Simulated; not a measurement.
An input and the part of its output that reports the observables at the nuclei.

The cell is a COD entry, relaxed with PBE at fixed cell and then changed (z compressed by 3 %, ions relaxed).

```yaml
crystal:
  lattice:
    - [0.0, 2.545, 2.46865]
    - [2.545, 0.0, 2.46865]
    - [2.545, 2.545, 0.0]
  atoms:
    - { symbol: Zr, position: [0.0, 0.0, 0.0] }
    - { symbol: O, position: [0.25, 0.25, 0.25] }
    - { symbol: O, position: [0.75, 0.75, 0.75] }
kpoints:
  mp_grid: { grid: [10, 10, 10] }
scf:
  occupations: { method: fermi_dirac, width: 0.02 }
hamiltonian:
  xc: pbe
  pseudopotentials: { kind: paw }
output:
  forces: true
  stress: true
  populations: true
  efg:
    quadrupole_moments_barn: { Zr: -0.176, O: -0.02558 }
    contact_densities: true
relax:
  f_tol: 0.02
  max_steps: 60
```

```sh
dft run input.yaml --threads 1 --pin off --max-ram 3072MiB --backend cpu --events-out ev --progress --plain --runs-dir out
```

The run relaxes the ions first, and the block belongs to the relaxed positions.

Of the output, the block on the nuclei alone is shown; the set-up, the SCF iterations, energies, forces and stress are cut.

```
--- PAW observables at the nuclei: V_zz in 10²¹ V/m², potentials from the cell's mean, atoms counted from 1 ---
  atom   1  Zr V_zz =    +1.576040   η = 0.0000   by run symmetry: allowed   C_q = -6.7071 MHz
            electrostatic potential = -5927.253005 V   contact ρ = 490526.938041 e/Å³
  atom   2  O  V_zz =    -0.961245   η = 0.0000   by run symmetry: allowed   C_q = +0.5946 MHz
            electrostatic potential = -629.750242 V   contact ρ = 2156.546204 e/Å³
  atom   3  O  V_zz =    -0.961245   η = 0.0000   by run symmetry: allowed   C_q = +0.5946 MHz
            electrostatic potential = -629.750242 V   contact ρ = 2156.546204 e/Å³
```

The relaxation (1 step) took 3.8 s of wall time (3.8 s of CPU time) and 0.46 GiB at its peak, on 1 thread of Intel Xeon Platinum 8488C (Sapphire Rapids) (x86_64; 16 cores open to the job, memory cap 3.0 GiB, no GPU), a shared host with a load of 0.2 a core.

Without spin–orbit coupling (the program notes it for Zr) the gradients can shift by some per cent, and by up to a factor of two, as the program warns. At this changed cell the PBE pressure is 12 GPa.
